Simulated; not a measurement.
# Yb vacancy in YbPb3, calculated

Computed with a plane-wave PAW code (scalar-relativistic, PAW set soft_2): PBEsol, no spin polarisation, 420 eV cutoff, k-mesh 2×2×2 shifted by half a step.

The relaxed host crystal (no gap at this level of theory):

```
CELL_PARAMETERS angstrom
4.81275 0.00000 0.00000
0.00000 4.81275 0.00000
0.00000 0.00000 4.81275
ATOMIC_POSITIONS crystal
Yb 0.00000 0.00000 0.00000
Pb 0.00000 0.50000 0.50000
Pb 0.50000 0.50000 0.00000
Pb 0.50000 0.00000 0.50000
```

Supercell of 32 atoms, rows of the matrix [[0,0,-2],[0,-2,0],[-2,0,0]] times the cell vectors; Yb vacancy at (0.000, 0.000, 0.000) in fractions of the cell above. Atoms are relaxed at the host's cell, from a start shaken by 0.05 Å near the defect. The cell loses 1 of its 8 Yb, so this is a heavily defective crystal.

Q: How does the lattice relax around the defect?

A: Distances from the empty Yb site (Å), by shell of the perfect crystal:

```
shell  perfect crystal  relaxed, charge 0
12 Pb             3.40               3.33
```

```tsv
charge	gap of the cell on the mesh (eV)
0	0.70
```

Formation energy of the neutral defect: 1.11 eV, taking atoms from and to the elements' standard states (no corrections for gases), so it belongs to those chemical potentials alone.

Relaxed cell at charge 0:

```
YbPb3 V_Yb charge 0
1.0
     0.0000    0.0000   -9.6255
     0.0000   -9.6255    0.0000
    -9.6255    0.0000    0.0000
Yb Pb
7 24
Direct
  0.0000 0.0003 0.9995
  0.5001 0.5003 0.9995
  0.0001 0.5003 0.9995
  0.5000 0.0003 0.4995
  0.0000 0.0003 0.4995
  0.5000 0.5004 0.4995
  0.0001 0.5004 0.4995
  0.2502 0.2502 0.4995
  0.7497 0.2501 0.4994
  0.2503 0.7505 0.4995
  0.7497 0.7506 0.4994
  0.2551 0.2450 0.9994
  0.7449 0.2452 0.9993
  0.2552 0.7556 0.9995
  0.7449 0.7554 0.9993
  0.9999 0.2500 0.2491
  0.4998 0.2452 0.2445
  0.0000 0.7506 0.2492
  0.4999 0.7554 0.2444
  0.9999 0.2501 0.7498
  0.4998 0.2452 0.7544
  0.0000 0.7506 0.7499
  0.4999 0.7555 0.7545
  0.2549 0.0002 0.2446
  0.7450 0.0004 0.2445
  0.2503 0.5004 0.2490
  0.7496 0.5002 0.2492
  0.2549 0.0002 0.7544
  0.7451 0.0004 0.7545
  0.2505 0.5004 0.7500
  0.7497 0.5003 0.7498
```

Caveats: 4f shell without a U, which puts 4f levels too near the Fermi level; small supercell, so energies and levels can be off by tenths of an eV; one random start near the defect, so other minima are possible.

Wall time of the runs, where recorded: PBEsol cell relaxation (4 atoms), 7.9 s; PBEsol single point (32 atoms), 11 s; PBEsol relaxation (31 atoms), 4.7 min. They ran on 8 threads of Arm Neoverse N1. Launch command: `dft run input.yaml --threads 8 --pin off --max-ram 14336MiB --backend cpu --events-out ev --progress --plain --runs-dir out`. The times give a sense of scale, and aren't a controlled comparison. The machines were shared, so the times are rough. The program was a development build.
